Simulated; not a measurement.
Electric field gradients in SnHgO2

All numbers below come from DFT LDA, scalar-relativistic, plane waves, PAW. Cutoff 420 eV, 15×15×15 k-points (Γ-centred), Fermi-Dirac smearing of 0.15 eV. No spin polarisation.

Relaxed structure:
```
Sn Hg O
1.0
     1.58117    0.91289    7.95840
    -1.58117    0.91289    7.95840
     0.00000   -1.82577    7.95840
Sn Hg O
1 1 2
Direct
  0.50000 0.50000 0.50000
  0.00000 0.00000 0.00000
  0.12427 0.12427 0.12427
  0.87573 0.87573 0.87573
```

This structure is a trial: an element of a database structure was replaced and the cell relaxed, so another structure or a mixture of phases may lie lower. In a metal these results depend on the k mesh and the smearing. A semilocal functional can close a gap that the real compound has. Spin–orbit coupling is left out, which matters for gradients at heavy nuclei.

Question: Give V_zz (10²¹ V/m²) and the asymmetry η at each distinct site.

Answer:
```json
{"atom": "Sn (atom 1)", "V_zz": "11.77", "η": "0.00"}
{"atom": "Hg (atom 2)", "V_zz": "14.29", "η": "0.00"}
{"atom": "O (atom 3)", "V_zz": "-5.96", "η": "0.00"}
```

Cost: the run behind this (4 atoms in its input, 2 SCF iterations) took 16 s (wall time) on one thread (processor not recorded). The program was a development build.
